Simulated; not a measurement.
Elements on the sites of an ideal fcc lattice, at a guessed lattice constant:

```xyz
16
Lattice="-3.9072 3.9072 -3.9072 3.9072 3.9072 3.9072 3.9072 -3.9072 -3.9072" Properties=species:S:1:pos:R:3 pbc="T T T"
Be    3.9072   -1.9536   -1.9536
Be    1.9536    1.9536   -3.9072
Be    1.9536    0.0000   -1.9536
Be    0.0000    0.0000    0.0000
Sc    3.9072    0.0000    0.0000
Sc   -1.9536    1.9536   -3.9072
Sc    0.0000    1.9536   -1.9536
Sc    1.9536    1.9536    0.0000
Sc   -1.9536    3.9072   -1.9536
Cu    1.9536   -1.9536   -3.9072
Cu    0.0000    0.0000   -3.9072
Cu    3.9072    1.9536   -1.9536
Cu    1.9536    3.9072   -1.9536
Cu    3.9072    1.9536    1.9536
Cu    0.0000    3.9072    0.0000
Cu    1.9536    3.9072    1.9536
```

Cell and atoms were relaxed without symmetry on coarser meshes and computed once more. Level of theory: DFT PBE, scalar-relativistic, plane waves, PAW.

Settings: cutoff 420 eV, Γ-centred mesh 6×6×5 on the computed 16-atom cell, Gaussian smearing of 0.10 eV; no spin polarisation.

The relaxation ran on 3×3×3 k points with a smearing of 0.1 eV, from sites shaken by 0.02 Å.

**Question.** What does the relaxation give?

**Answer.** A volume of 14.63 Å³/atom and no gap on the mesh. It lies 0.09 eV/atom below the elements' standard states (static lattices, no corrections for gases). The atoms leave their sites by 0.68 Å (root mean square) and 1.20 Å at most, and the cell stretches by up to 16.2 % at fixed volume, so the lattice hasn't survived.

```
CELL_PARAMETERS angstrom
-3.88788 3.22653 -4.06018
4.19045 3.33507 3.86614
4.35600 -3.03250 -4.33426
ATOMIC_POSITIONS crystal
Be 0.03945 0.16075 0.86468
Be 0.58720 0.48881 0.63286
Be 0.20723 0.18543 0.54041
Be 0.92339 0.79406 0.89043
Sc 0.99580 0.49337 0.58552
Sc 0.78725 0.98794 0.19472
Sc 0.40898 0.19576 0.20824
Sc 0.31492 0.56814 0.30674
Sc 0.77686 0.36482 0.94930
Cu 0.27668 0.00365 0.76752
Cu 0.54168 0.06366 0.52312
Cu 0.57328 0.84093 0.77403
Cu 0.82717 0.83653 0.54170
Cu 0.05362 0.78524 0.30067
Cu 0.41906 0.47635 0.90325
Cu 0.25916 0.74503 0.00150
```

Cost: 2 runs of about 37 core-minutes in all (earlier runs that led there not counted), on Arm Neoverse V1 (shared hosts).